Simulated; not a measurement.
NbMo3S8 (P-3m1)

Method: DFT PBE, scalar-relativistic, plane waves, PAW.

Cutoff 420 eV; k points 12×12×2 on the computed 12-atom cell (Γ-centred); Gaussian smearing, width 0.10 eV; no spin polarisation.

The structure is relaxed at this level of theory with its symmetry kept, and needn't be the ground state of this composition.

Space group P-3m1 (No. 164). a = 3.256 Å, b = 3.256 Å, c = 26.556 Å, α = 90.00°, β = 90.00°, γ = 120.00°
| atom | site | symmetry | x | y | z |
| --- | --- | --- | --- | --- | --- |
| Nb | 1b | -3m. | 0.0000 | 0.0000 | 0.5000 |
| Mo | 1a | -3m. | 0.0000 | 0.0000 | 0.0000 |
| Mo | 2c | 3m. | 0.0000 | 0.0000 | 0.2494 |
| S | 2d | 3m. | 0.3333 | 0.6667 | 0.0584 |
| S | 2d | 3m. | 0.3333 | 0.6667 | 0.3077 |
| S | 2d | 3m. | 0.3333 | 0.6667 | 0.5600 |
| S | 2d | 3m. | 0.3333 | 0.6667 | 0.8090 |

| Item | Value |
| --- | --- |
| Space group | P-3m1 (No. 164) |
| Volume per atom | 137.1 bohr³ |
| Formation energy from the elements' standard states (uncorrected) | -0.705 eV/atom |
| Kohn–Sham band gap | none (metal) |
| Density of states at the Fermi level | 6.0 states/eV per cell |
| Orbital (Löwdin) character within 0.5 eV of the Fermi level | S 3p 43 %, Mo 4d 42 %, Nb 4d 13 % |

The cell holds layers, chains or molecules and no dispersion correction was added, so their binding is poorly described.

A magnetic start lost its moments in a first run, so spin was left out; other magnetic orders weren't tried.

The cell was found from a structure generator's guess, not taken from experiment. Löwdin shares on free-atom orbitals overweight diffuse shells.

Wall times with 12 atoms in the input, where recorded: PBE single point (2 runs), 2.9 to 13 s each; PBE cell relaxation, 15 s. They ran on 4 threads of AMD EPYC 9B45 (Zen 5). Launch command: `dft run input.yaml --threads 4 --pin off --max-ram 8192MiB --backend cpu --events-out ev --progress --plain --runs-dir out`. Each time covers all that its run computed. The hosts were shared, so the times are rough. The program was a development build.
